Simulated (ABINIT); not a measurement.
# Pt2SeS (P6/mmm) in ABINIT: single point with LDA

Aim: the single point of Pt2SeS with LDA.

All numbers are computed with ABINIT 10.8.3 (patched build); they aren't measurements. Logs are shortened: lines on timing, memory, paths and dates and some standing lists are left out, and cuts for length are marked. The log counts tension as positive stress, the text compression.

### 1 The undisturbed crystal

The structure is hexagonal, space group P6/mmm (No. 191). The conventional cell has a = 4.366 Å, b = 4.366 Å, c = 5.021 Å, α = 90.00°, β = 90.00°, γ = 120.00°. Pt (site symmetry -6m2) is surrounded by 3 Pt at 2.52 Å and 3 Se at 2.52 Å. Se (site symmetry 6/mmm) has 2 S at 2.51 Å and 6 Pt at 2.52 Å as nearest neighbours. S (site symmetry 6/mmm) has 2 Se at 2.51 Å as nearest neighbours.

The cell was built by a generator and needn't be a form met in nature.

### 2 Single point, LDA (cell strained at random)

run.abi reads:

```
# Pseudopotentials
pp_dirpath "./"
pseudos "Pt.LDA_PW-JTH.xml, Se.LDA_PW-JTH.xml, S.LDA_PW-JTH.xml"

# Structure
acell 8.210779176 8.3210231834 9.4279422876
rprim
     0.9999750921    -0.0012738906    -0.0069420706
    -0.4944519013     0.8692032375     0.0017461920
    -0.0069516210    -0.0019673075     0.9999739020
ntypat 3
znucl 78 34 16
natom 4
typat 1 1 2 3
xred
     0.3333333300     0.6666666700     0.5000000000
     0.6666666700     0.3333333300     0.5000000000
     0.0000000000     0.0000000000     0.5000000000
     0.0000000000     0.0000000000     0.0000000000
chkprim 0
chksymtnons 0
tolsym 1.0e-6

# Plane-wave basis
ecut 544.227725 eV
pawecutdg 40.0
pawovlp 30

# k points
kptopt 1
ngkpt 5 5 4
nshiftk 1
shiftk 0.0 0.0 0.0

# Exchange and correlation
ixc 7

# Bands and occupations
nband 20
occopt 3
tsmear 0.05 eV

# SCF cycle
nstep 100
tolvrs 1.0e-9

# Output
iomode 3
prtwf 0
prtden 0
prteig 0
prtebands 0
enunit 2
prtvol 2
```

Potentials or basis: JTH PAW LDA v2.0.

Launch:

```sh
> abinit run.abi > log 2>&1
```

run.abo:

```text
.Version 10.8.3 of ABINIT
 Symmetries : space group P-1 (#  2); Bravais aP (primitive triclinic)
================================================================================
 Values of the parameters that define the memory need of the present run
     intxc =       0    ionmov =       0      iscf =      17    lmnmax =      18
     lnmax =       6     mgfft =      40  mpssoang =       3    mqgrid =    3001
     natom =       4  nloc_mem =       2    nspden =       1   nspinor =       1
    nsppol =       1      nsym =       2    n1xccc =       1    ntypat =       3
    occopt =       3   xclevel =       1
       mpw =        2411          nfft =       51840          nkpt =          51
 PAW method is used; the additional fine FFT grid is defined by:
   mgfftf=        54    nfftf =    124416
================================================================================
================================================================================

--------------------------------------------------------------------------------
------------- Echo of variables that govern the present computation ------------
--------------------------------------------------------------------------------
 -outvars: echo values of preprocessed input variables --------
            acell      8.2107791760E+00  8.3210231834E+00  9.4279422876E+00 Bohr
              amu      1.95080000E+02  7.89600000E+01  3.20660000E+01
          chkprim           0
      chksymtnons           0
             ecut      2.00000000E+01 Hartree
           enunit           2
              ixc           7
         kptrlatt        5    0    0      0    5    0      0    0    4
          kptrlen      3.77117692E+01
            natom           4
            nband          20
            ngfft          36      36      40
          ngfftdg          48      48      54
             nkpt          51
            nstep         100
             nsym           2
           ntypat           3
           occopt           3
        pawecutdg      4.00000000E+01 Hartree
          pawovlp      3.0000000000E+01
           prtden           0
        prtebands           0
           prteig           0
           prtvol           2
            prtwf           0
            rprim      9.9997509210E-01 -1.2738906000E-03 -6.9420706000E-03
                      -4.9445190130E-01  8.6920323750E-01  1.7461920000E-03
                      -6.9516210000E-03 -1.9673075000E-03  9.9997390200E-01
          spgroup           2
           tolsym      1.00000000E-06
           tolvrs      1.00000000E-09
           tsmear      1.83746611E-03 Hartree
            typat      1  1  2  3
           useylm           1
           xangst     -2.0536688517E-02  2.5448201776E+00  2.4895326652E+00
                       2.1534856868E+00  1.2671888196E+00  2.4769153317E+00
                      -1.7341000025E-02 -4.9074999064E-03  2.4944609983E+00
                       0.0000000000E+00  0.0000000000E+00  0.0000000000E+00
            xcart     -3.8808716831E-02  4.8090131754E+00  4.7045349187E+00
                       4.0694981642E+00  2.3946398189E+00  4.6806916139E+00
                      -3.2769740797E-02 -9.2738307860E-03  4.7138481186E+00
                       0.0000000000E+00  0.0000000000E+00  0.0000000000E+00
             xred      3.3333333000E-01  6.6666667000E-01  5.0000000000E-01
                       6.6666667000E-01  3.3333333000E-01  5.0000000000E-01
                      -9.8121526422E-19  9.3443254902E-20  5.0000000000E-01
                       0.0000000000E+00  0.0000000000E+00  0.0000000000E+00
            znucl       78.00000   34.00000   16.00000

================================================================================

 chkinp: Checking input parameters for consistency.

================================================================================
== DATASET  1 ==================================================================

--- !DatasetInfo
iteration_state: {dtset: 1, }
[... 381 lines left out ...]
 kpt#   2, nband= 20, wtk=  0.02000, kpt=  0.2000  0.0000  0.0000 (reduced coord)
  -0.44588   -0.25398   -0.15723   -0.12091   -0.10422   -0.00763    0.00518    0.01428
   0.02256    0.04423    0.09963    0.10351    0.10531    0.10953    0.11507    0.12976
   0.17786    0.19451    0.29239    0.31714
      occupation numbers for kpt#   2
   2.00000    2.00000    2.00000    2.00000    2.00000    2.00000    2.00000    2.00000
   2.00000    2.00000    2.00000    2.00000    2.00000    2.00000    1.99998    1.95539
   0.00000    0.00000    0.00000    0.00000
 kpt#   3, nband= 20, wtk=  0.02000, kpt=  0.4000  0.0000  0.0000 (reduced coord)
[... 376 lines left out ...]
  -0.42256   -0.30284   -0.16561   -0.10504   -0.05440   -0.00606   -0.00137    0.02269
   0.03420    0.06206    0.08862    0.09764    0.10222    0.10295    0.11075    0.12510
   0.12861    0.14023    0.21119    0.32697
      occupation numbers for kpt#  50
   2.00000    2.00000    2.00000    2.00000    2.00000    2.00000    2.00000    2.00000
   2.00000    2.00000    2.00000    2.00000    2.00000    2.00000    2.00000    1.99640
   1.97589    0.25694    0.00000    0.00000
 kpt#  51, nband= 20, wtk=  0.02000, kpt= -0.2000  0.4000  0.5000 (reduced coord)
  -0.42543   -0.30342   -0.16534   -0.09819   -0.02771   -0.02326   -0.01002    0.01023
   0.03769    0.05822    0.07225    0.09299    0.10722    0.10792    0.12648    0.13152
   0.13961    0.14021    0.22065    0.32698
      occupation numbers for kpt#  51
   2.00000    2.00000    2.00000    2.00000    2.00000    2.00000    2.00000    2.00000
   2.00000    2.00000    2.00000    2.00000    2.00000    2.00000    1.99238    1.88790
   0.34142    0.25895    0.00000    0.00000
 Fermi (or HOMO) energy (eV) =   3.72007   Average Vxc (eV)= -10.44700
 Eigenvalues (   eV  ) for nkpt=  51  k points:
 kpt#   1, nband= 20, wtk=  0.01000, kpt=  0.0000  0.0000  0.0000 (reduced coord)
 -12.32566   -7.00438   -3.51945   -3.46484   -2.74702    0.01122    0.16319    0.56345
   0.61884    0.71340    1.85853    2.53879    2.54335    3.10229    3.28788    3.30659
   7.18759    7.40562    8.40287    8.44948
 kpt#   2, nband= 20, wtk=  0.02000, kpt=  0.2000  0.0000  0.0000 (reduced coord)
 -12.13297   -6.91108   -4.27835   -3.29012   -2.83588   -0.20761    0.14099    0.38847
   0.61384    1.20354    2.71094    2.81673    2.86570    2.98043    3.13109    3.53105
   4.83991    5.29280    7.95642    8.62971
 kpt#   3, nband= 20, wtk=  0.02000, kpt=  0.4000  0.0000  0.0000 (reduced coord)
 -11.83489   -6.76065   -4.59417   -3.01415   -2.90662   -1.44679    0.11546    0.39835
   0.85476    1.28558    2.42499    2.44501    2.56718    2.71057    3.19480    3.80011
   4.23314    5.21999    7.86662    9.06524
 kpt#   4, nband= 20, wtk=  0.02000, kpt=  0.0000  0.2000  0.0000 (reduced coord)
 -12.13948   -6.91562   -4.26761   -3.29062   -2.83800   -0.18100    0.08690    0.36070
   0.68724    1.20173    2.64219    2.80960    2.81975    2.97473    3.14645    3.55859
   4.82722    5.37209    7.95666    8.75482
 kpt#   5, nband= 20, wtk=  0.02000, kpt=  0.2000  0.2000  0.0000 (reduced coord)
[... 172 lines left out ...]
 -11.44045   -8.22693   -3.99748   -2.73806   -1.53989   -0.56068   -0.43577    0.30774
   0.42338    0.66017    2.30493    2.42385    2.93943    3.12901    3.19952    3.38749
   3.65980    3.76803    8.31691    9.66427
 kpt#  49, nband= 20, wtk=  0.02000, kpt=  0.4000  0.4000  0.5000 (reduced coord)
 -11.43546   -8.22289   -3.96957   -2.67775   -1.53564   -0.62447   -0.43885    0.26567
   0.39638    0.66246    2.32630    2.43908    2.98369    3.11046    3.17219    3.39281
   3.64524    3.69450    8.17157    9.56773
 kpt#  50, nband= 20, wtk=  0.02000, kpt= -0.4000  0.4000  0.5000 (reduced coord)
 -11.49842   -8.24059   -4.50648   -2.85835   -1.48022   -0.16503   -0.03730    0.61751
   0.93050    1.68879    2.41137    2.65704    2.78160    2.80143    3.01370    3.40420
   3.49976    3.81580    5.74664    8.89733
 kpt#  51, nband= 20, wtk=  0.02000, kpt= -0.2000  0.4000  0.5000 (reduced coord)
 -11.57641   -8.25642   -4.49909   -2.67176   -0.75408   -0.63292   -0.27272    0.27846
   1.02573    1.58432    1.96596    2.53026    2.91747    2.93661    3.44174    3.57888
   3.79910    3.81535    6.00432    8.89745
 Total charge density [el/Bohr^3]
)     Maximum=    4.5918E-01  at reduced coord.    0.3333    0.6667    0.5000
)Next maximum=    4.5918E-01  at reduced coord.    0.6667    0.3333    0.5000
)     Minimum=   -2.0890E-01  at reduced coord.    0.0000    0.0000    0.0000
)Next minimum=   -1.8291E-01  at reduced coord.    0.0208    0.0000    0.0000
   Integrated=    3.2000E+01

--- !EnergyTerms
iteration_state     : {dtset: 1, }
comment             : Components of total free energy in Hartree
kinetic             :  2.41667942805255E+01
hartree             :  1.69585194570590E+01
xc                  : -1.56731087817054E+01
Ewald energy        : -6.44146587570199E+01
psp_core            :  5.42933507814050E+00
local_psp           : -5.13116507269508E+01
PAW spherical_terms :  1.05729818817651E+01
internal            : -7.42717875681859E+01
'-kT*entropy'       : -2.39494264965005E-03
total_energy        : -7.42741825108355E+01
total_energy_eV     : -2.02110346840683E+03
...

--- !EnergyTermsDC
iteration_state     : {dtset: 1, }
comment             : '"Double-counting" decomposition of free energy'
band_energy         : -7.19287199469939E-01
Ewald energy        : -6.44146587570199E+01
psp_core            :  5.42933507814050E+00
xc_dc               : -1.86031742713671E+01
PAW spherical_terms :  4.03601672427390E+00
internal            : -7.42717684254425E+01
'-kT*entropy'       : -2.39494264965005E-03
total_energy_dc     : -7.42741633680921E+01
total_energy_dc_eV  : -2.02110294750625E+03
...

--- !EnergyTermsWithPAWCore
iteration_state     : {dtset: 1, }
comment             : 'Components of total free energy, including PAW core contributions'
Total energy        : -3.96318303583756E+04
Total energy DC     : -3.96318303392329E+04
Total energy (eV)   : -1.07843704351696E+06
Total energy DC (eV): -1.07843704299605E+06
...

 Cartesian components of stress tensor (hartree/bohr^3)
  sigma(1 1)= -3.85258907E-04  sigma(3 2)=  4.68438729E-06
  sigma(2 2)= -4.23201226E-04  sigma(3 1)=  1.64591191E-05
  sigma(3 3)=  1.20127049E-04  sigma(2 1)=  1.63805771E-06

-Cartesian components of stress tensor (GPa)         [Pressure=  6.7505E+00 GPa]
- sigma(1 1)= -1.13347084E+01  sigma(3 2)=  1.37819432E-01
- sigma(2 2)= -1.24510099E+01  sigma(3 1)=  4.84244001E-01
- sigma(3 3)=  3.53425979E+00  sigma(2 1)=  4.81933217E-02

== END DATASET(S) ==============================================================
================================================================================

 -outvars: echo values of variables after computation  --------
            acell      8.2107791760E+00  8.3210231834E+00  9.4279422876E+00 Bohr
           etotal     -7.4274163368E+01
            fcart      1.1852850673E-03  7.9444605791E-03  1.3332711324E-05
                      -1.1852850673E-03 -7.9444605791E-03 -1.3332711324E-05
                      -0.0000000000E+00 -0.0000000000E+00 -0.0000000000E+00
                      -0.0000000000E+00 -0.0000000000E+00 -0.0000000000E+00
            rprim      9.9997509210E-01 -1.2738906000E-03 -6.9420706000E-03
                      -4.9445190130E-01  8.6920323750E-01  1.7461920000E-03
                      -6.9516210000E-03 -1.9673075000E-03  9.9997390200E-01
           strten     -3.8525890678E-04 -4.2320122577E-04  1.2012704857E-04
                       4.6843872877E-06  1.6459119070E-05  1.6380577116E-06
           xangst     -2.0536688517E-02  2.5448201776E+00  2.4895326652E+00
                       2.1534856868E+00  1.2671888196E+00  2.4769153317E+00
                      -1.7341000025E-02 -4.9074999064E-03  2.4944609983E+00
                       0.0000000000E+00  0.0000000000E+00  0.0000000000E+00
             xred      3.3333333000E-01  6.6666667000E-01  5.0000000000E-01
                       6.6666667000E-01  3.3333333000E-01  5.0000000000E-01
                      -9.8121526422E-19  9.3443254902E-20  5.0000000000E-01
                       0.0000000000E+00  0.0000000000E+00  0.0000000000E+00
 Calculation completed.
```

Run time: 1.9 min. Hardware: 1 thread of Arm Neoverse V2, shared host; peak memory 0.17 GiB.

Results:

```
Free energy            : -2021.1029 eV
Pressure               : 6.8 GPa
Largest force          : 0.413 eV/Å
Band gap on the k mesh : none (metal or under the smearing width)
```

Forces in eV/Å, atoms in the order of the input:
```
Pt   0.061  0.409  0.001
Pt  -0.061 -0.409 -0.001
Se   0.000  0.000  0.000
S    0.000  0.000  0.000
```

Levels at points of the mesh, in eV from the Fermi level:
```
           k point  band 13  band 14  band 15  band 16  band 17  band 18  band 19  band 20
(0.00, 0.00, 0.00)    -1.18    -0.62    -0.43    -0.41     3.47     3.69     4.68     4.73
(0.00, 0.00, 0.50)    -1.60    -0.50     0.05     0.13     0.17     3.05     3.11     3.34
```

Caveat: the atomic spheres overlap. Spin-orbit coupling is left out, which matters for the levels of Pt.
